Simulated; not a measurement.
All numbers below come from DFT PBE, scalar-relativistic, plane waves, PAW. All cells share a 420 eV cutoff and Γ-centred k meshes spaced at most about 0.3 Å⁻¹ (2π included). No spin polarisation.

All energies are static (0 K, no zero-point motion).

Two relaxed structures of WCl2F4:

1.

```xyz
7
Lattice="-3.0498 3.0498 5.0717 3.0498 -3.0498 5.0717 3.0498 3.0498 -5.0717" Properties=species:S:1:pos:R:3 pbc="T T T"
W     0.0000    0.0000    0.0000
Cl    0.0000    0.0000    7.8532
Cl    0.0000    0.0000    2.2902
F    -1.7333    1.7333    5.0717
F     1.7333   -1.7333    5.0717
F     1.3165    1.3165    0.0000
F     1.7333    1.7333    5.0717
```

2.

```xyz
7
Lattice="-3.8991 3.9799 3.3723 3.8991 -3.9799 3.3723 3.8991 3.9799 -3.3723" Properties=species:S:1:pos:R:3 pbc="T T T"
W     0.0000    0.0000    0.0572
Cl    0.0000    1.6556    1.6176
Cl    3.8991    2.3244   -1.7548
F     3.8991    2.6955    2.0672
F     0.0000    1.2844    5.4396
F     2.0390    3.9799    3.3618
F    -2.0390    3.9799    3.3618
```

Question: Which form is favoured at zero pressure, and by what margin per atom?

Answer: Cell 1 is lower, by 6 meV/atom. Cell 1 has space group I4/mmm (No. 139), 27.0 Å³/atom and a gap of 2.96 eV on its mesh; cell 2 has space group Imm2 (No. 44), 29.9 Å³/atom and a gap of 2.78 eV. Counting Cl or F atoms around W (for each partner element, those within 1.25 times its shortest distance or 1.15 times the sum of covalent radii, where it is the nearest in units of that sum or under 1.3), cell 1 and cell 2 both have W 6. Both come from invented guesses.

Weakly bound directions are ill-defined at this level, which has no dispersion term (I4/mmm, Imm2), and this can change margins and order among such cells. These runs have no spin–orbit coupling, which can matter for W. Kohn–Sham gaps at this level usually fall short of measured ones. Cells relaxed within their symmetry can be saddle points.
